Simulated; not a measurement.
An ordered 6-atom cell of B₃Sb₂As on the zincblende lattice (P3m1) at its r2SCAN geometry, run at 2 levels of theory. The calculation is non-magnetic, and the structure need not be a phase that has been made.

The PBE+SOC input:
```yaml
crystal:
  lattice:
    - [3.6104984254, 0.0, 0.0]
    - [-1.8052492127, 3.1267833567, 0.0]
    - [0.0, 0.0, 8.8437976297]
  atoms:
    - { symbol: As, position: [0.0, 0.0, -0.0036224231] }
    - { symbol: Sb, position: [0.3333333333, 0.6666666667, 0.3286081322] }
    - { symbol: Sb, position: [0.6666666667, 0.3333333333, 0.6735684385] }
    - { symbol: B, position: [0.3333333333, 0.6666666667, 0.0707257807] }
    - { symbol: B, position: [0.6666666667, 0.3333333333, 0.4176479738] }
    - { symbol: B, position: [0.0, 0.0, 0.763072098] }
kpoints:
  mp_grid: { grid: [12, 12, 4] }
  band_path:
    path:
      - [0.0, 0.0, 0.0]
      - [0.5, 0.0, 0.0]
      - [0.3333333333, 0.3333333333, 0.0]
      - [0.0, 0.0, 0.5]
      - [0.5, 0.0, 0.5]
      - [0.3333333333, 0.3333333333, 0.5]
      - [0.0, 0.40625, 0.195313]
    npoints: 1
hamiltonian:
  xc: pbe
scf:
  occupations: { method: fermi_dirac, width: 0.02 }
  n_extra_bands: 10
magnetization:
  noncollinear: true
  spin_orbit: true
output:
  forces: true
  stress: true
  eigenvalues: true
  write_density: true
  write_potential: true
  elf: true
  volumetric_format: npy
```

Main results, then, where recorded, the levels near the gap in eV from the Fermi energy (columns number the bands from 0), one row a point of the path (Γ, M, K, A, L, H, (0, 0.406, 0.195)):
```
Crystal: 6 atoms, lattice volume = 99.840 Å³
Symmetry: 6 space group operations + 6 with time reversal
Magnetic group: BNS 156.50 (UNI 1280)
```
```
Basis set: ecut = 420 eV, 1937 PW (Γ)
Bands: 64, of which v1, the nominal top of the filled ones, is band 54 counted from 1 (53 counted from 0)
k-points: 69 of 576 (time reversal used)
Free energy (F): -18296.038452 eV
Fermi energy:    11.170539 eV
--- Forces (eV/Å), atoms counted from 1 ---
  atom   1  As      0.00000      0.00000      0.07089
  atom   2  Sb      0.00000      0.00000    -0.03066
  atom   3  Sb      0.00000      0.00000    -0.03014
  atom   4  B       0.00000      0.00000    -0.03189
  atom   5  B       0.00000      0.00000      0.02379
  atom   6  B       0.00000      0.00000    -0.00198
--- Stress (GPa, compression-positive) ---
        1.514255       0.000000       0.000000
        0.000000       1.514255       0.000000
        0.000000       0.000000       1.578259
  P = ⅓ Tr σ = 1.5356 GPa (15.356 kbar)
```
```tsv
band_48	band_49	band_50	band_51	band_52	band_53	band_54	band_55	band_56	band_57	band_58	band_59
-0.760	-0.760	-0.428	-0.428	-0.311	-0.311	0.629	0.629	2.167	2.167	2.173	2.173
-3.828	-3.828	-2.996	-2.996	-2.662	-2.662	0.390	0.390	0.748	0.748	1.899	1.899
-3.662	-3.653	-3.262	-3.235	-3.142	-3.094	1.453	1.460	1.482	1.495	1.647	1.651
-1.098	-1.098	-0.978	-0.978	-0.739	-0.739	0.672	0.672	2.291	2.291	2.486	2.486
-3.607	-3.607	-2.337	-2.337	-2.052	-2.052	0.603	0.603	1.209	1.209	1.548	1.548
-4.389	-4.322	-4.036	-3.939	-3.893	-3.847	2.943	2.990	3.174	3.192	3.294	3.296
-3.194	-3.184	-2.518	-2.445	-2.205	-2.195	0.321	0.322	1.104	1.112	1.754	1.764
```

The PBE+SOC gap is indirect, 0.63 eV (Γ to k = (0, 0.406, 0.195)), below the direct gap of 0.94 eV at Γ.

Problem. Another run on the same cell gave
```
Basis set: ecut = 420 eV, 1937 PW (Γ)
Bands: 32, of which v1, the nominal top of the filled ones, is band 27 counted from 1 (26 counted from 0)
k-points: 14 of 72 (time reversal used)
hybrid outer 1: dexx = +2.109e-2 eV, tail = 1.22e-4 eV
hybrid outer 2: dexx = +2.647e-6 eV, tail = 4.84e-8 eV, Δε = 2.57e-3 eV, ΔF = 7.08e-3 eV/Å
hybrid outer 3: dexx = +9.255e-10 eV, tail = 7.14e-10 eV, Δε = 6.96e-5 eV, ΔF = 1.94e-4 eV/Å
Free energy (F): -18299.922267 eV
Fermi energy:    10.132166 eV
--- Forces (eV/Å), atoms counted from 1 ---
  atom   1  As      0.00000      0.00000      0.02509
  atom   2  Sb      0.00000      0.00000      0.01473
  atom   3  Sb      0.00000      0.00000      0.00651
  atom   4  B       0.00000      0.00000    -0.00079
  atom   5  B       0.00000      0.00000    -0.00720
  atom   6  B       0.00000      0.00000    -0.03834
--- Stress (GPa, compression-positive) ---
       -1.427954       0.000000       0.000000
        0.000000      -1.427954       0.000000
        0.000000       0.000000      -1.666699
  P = ⅓ Tr σ = -1.5075 GPa (-15.075 kbar)
```
```tsv
band_24	band_25	band_26	band_27	band_28	band_29
-0.263	0.000	0.000	2.398	4.013	4.203
-3.810	-2.907	-2.533	1.972	2.417	3.660
-3.635	-3.163	-3.033	3.151	3.170	3.367
-0.900	-0.482	-0.482	2.438	4.157	4.349
-3.595	-2.056	-1.932	2.270	2.847	3.328
-4.396	-3.936	-3.909	4.777	5.041	5.225
-3.121	-2.191	-2.077	1.906	2.801	3.483
```
Which level of theory and mesh gave it?

Solution. It is PBE0, judged by the exchange loop and the size of the gap (a near hybrid could fit too), on 6×6×2; the blocks that differ from the first input, but for the band path:
```yaml
kpoints:
  mp_grid: { grid: [6, 6, 2] }
hamiltonian:
  xc: pbe0
scf:
  occupations: { method: fixed }
  n_extra_bands: 5
```
(magnetization left out)
PBE0 gives an indirect gap of 1.91 eV, from Γ to k = (0, 0.406, 0.195); the least direct gap is 2.40 eV at Γ. With the atoms held, the mean pressure is -1.5 GPa (compression positive). (The program warns that its thresholds are loose for a hybrid's stress.)

The hybrids run on coarser meshes, which limits their stresses and small splittings of levels.

Totals of different functionals, or with and without spin-orbit coupling, can't be compared.

Only the levels marked +SOC include spin-orbit coupling.

Run times: 5 timed runs behind this (inputs of 6 atoms) needed 3 to 30 s of wall time each (median 12 s), on 4 threads of AMD EPYC 9R45 (Zen 5). Among them: PBE band structure, 3 s; PBE relaxation, 11 s; r2SCAN relaxation, 15 s; PBE0 single point, 30 s. Launch command: `dft run input.yaml --threads 4 --pin off --max-ram 6451MiB --backend cpu --events-out ev --progress --plain --runs-dir out`. The times give a sense of scale, and aren't a controlled comparison. The hosts were shared, and the program was a development build.
